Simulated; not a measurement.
# Run on Gd2O3

System: Gd₂O₃, 5 atoms in the cell.

Input (lattice in Å, positions in fractions of it)
```yaml
crystal:
  lattice:
    - [3.74, 0, 0]
    - [-1.87, 3.238935010154, 0]
    - [0, 0, 5.88]
  atoms:
    - { symbol: Gd, position: [0.333333333333, 0.666666666667, 0.25], spin: 7 }
    - { symbol: Gd, position: [0.666666666667, 0.333333333333, 0.75], spin: -7 }
    - { symbol: O, position: [0, 0, 0] }
    - { symbol: O, position: [0.333333333333, 0.666666666667, 0.645] }
    - { symbol: O, position: [0.666666666667, 0.333333333333, 0.355] }
kpoints:
  mp_grid: { grid: [5, 5, 3] }
hamiltonian:
  xc: r2scan
  pseudopotentials: { kind: paw, source: dft }
scf:
  occupations: { method: fermi_dirac, width: 0.05 }
  convergence: { dr2_threshold: "1e-9 eV" }
  max_iter: 300
output:
  forces: true
  stress: true
  eigenvalues: true
magnetization:
  spin_polarized: true
```

Level of theory: r²SCAN, plane waves, PAW datasets (earlier set, tuned by hand).

Results

| Item | Value |
| --- | --- |
| Plane-wave cutoff used | 1050 eV |
| Pressure | -0.47 GPa |
| Largest force | 0.198 eV/Å on Gd1 and Gd2 |
| Net moment | 0.00 μB |
| Valence electrons | 54 |
| Irreducible k-points | 12 |
| CPU time | roughly 2.2 core-minutes on a shared host |

| atom | Fx (eV/Å) | Fy (eV/Å) | Fz (eV/Å) | moment (μB) |
| --- | --- | --- | --- | --- |
| Gd1 | 0.000 | 0.000 | -0.198 | 6.84 |
| Gd2 | 0.000 | 0.000 | 0.198 | -6.84 |
| O3 | 0.000 | 0.000 | 0.000 | 0.00 |
| O4 | 0.000 | 0.000 | 0.036 | 0.01 |
| O5 | 0.000 | 0.000 | -0.036 | -0.01 |
Site moments are counted near each atom and needn't add up to the net moment.

Stress tensor in GPa, compression positive:
```
-0.88  0.00  0.00
 0.00 -0.88  0.00
 0.00  0.00  0.34
```

The stress includes the program's correction for the finite plane-wave basis.

The cell is a model and need not be the structure known for this compound. With an open f shell the self-consistent state may not be the lowest one.
